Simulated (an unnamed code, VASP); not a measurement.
C in VASP and in the unnamed code

Contents of INCAR:

```
SYSTEM = C
  PREC = Accurate
  ENCUT = 600
  EDIFF = 1E-6
  ISMEAR = 0
  SIGMA = 0.1
  LREAL = .False.
  LASPH = .True.
  NELM = 80
  ALGO = Normal
  ISIF = 3
  LWAVE = .False.
  LCHARG = .False.
  GGA = PE
  IBRION = 2
  NSW = 90
  EDIFFG = -0.04
```

File KPOINTS:

```
regular mesh
0
Gamma
  8 8 8
  0 0 0
```

File POSCAR:

```
C
1.0
    0.0000000000      2.0684949800      2.0684949800
    2.0684949800      0.0000000000      2.0684949800
    2.0684949800      2.0684949800      0.0000000000
C
3
Direct
    0.0000000000      0.0000000000      0.0000000000
    0.7500000000      0.7500000000      0.7500000000
    0.2500000000      0.2500000000      0.2500000000
```

Input for the unnamed code:

```yaml
crystal:
  lattice:
    - [0.0, 2.06849498, 2.06849498]
    - [2.06849498, 0.0, 2.06849498]
    - [2.06849498, 2.06849498, 0.0]
  atoms:
    - { symbol: C, position: [0.0, 0.0, 0.0] }
    - { symbol: C, position: [0.75, 0.75, 0.75] }
    - { symbol: C, position: [0.25, 0.25, 0.25] }
basis:
  ecutwfc: 420
kpoints:
  mp_grid: { grid: [8, 8, 8] }
hamiltonian:
  xc: pbe
scf:
  occupations: { method: gaussian, width: 0.1 }
  lower_state_search: "off"
output:
  forces: true
  stress: true
  eigenvalues: true
relax:
  adjacent_minimum: "off"
  f_tol: 0.04
  max_steps: 70
  cell: { stress_tol: 0.4 }
```

Alike in both runs: task relaxation of cell and atoms; functional PBE; k mesh 8 × 8 × 8; occupations gaussian, width 0.1 eV; no spin polarisation.

|  | VASP | unnamed code |
| --- | --- | --- |
| version | VASP 6.6.1 | unnamed code |
| potentials or method | VASP PAW PBE potentials, release 64 (C) | scalar-relativistic, plane waves, PAW |
| plane-wave cutoff (eV) | 600 | 420 |
| valence electrons in the cell | 12 | 12 |

|  | VASP | unnamed code | unnamed code less VASP |
| --- | --- | --- | --- |
| gap on the k mesh at the Fermi level, each at its own relaxed structure (eV) | none | none | - |
| relaxed volume (Å³/atom) | 6.79 | 6.78 | -0.017 |
| relaxed cell length with the largest relative difference (Å) | 3.066 | 3.063 | -0.0025 |
| energy change over the relaxation (meV/atom) | -86 | -86 | -0.3 |

A gap of «none» marks a metal or a gap that the smearing closes.

Caveats: the volume moved by over 15 % (VASP).

How long it took:

|  | VASP | unnamed code |
| --- | --- | --- |
| wall time | not given | 2.6 s |
| run on | 1 core | 1 thread |
| processor | AMD EPYC 9R45 (Zen 5) | Arm Neoverse V2 |
| launch command | `mpirun -np 1 vasp_std > vasp.out` | `dft run input.yaml --threads 1 --pin off --max-ram 2560MiB --backend cpu --events-out ev --progress --plain --runs-dir out` |

Each run was timed once on a host shared with other jobs, which can slow it. The unnamed code's time covers its whole relaxation, of 6 steps. The unnamed code was a development build. These times show the scale of the cost.
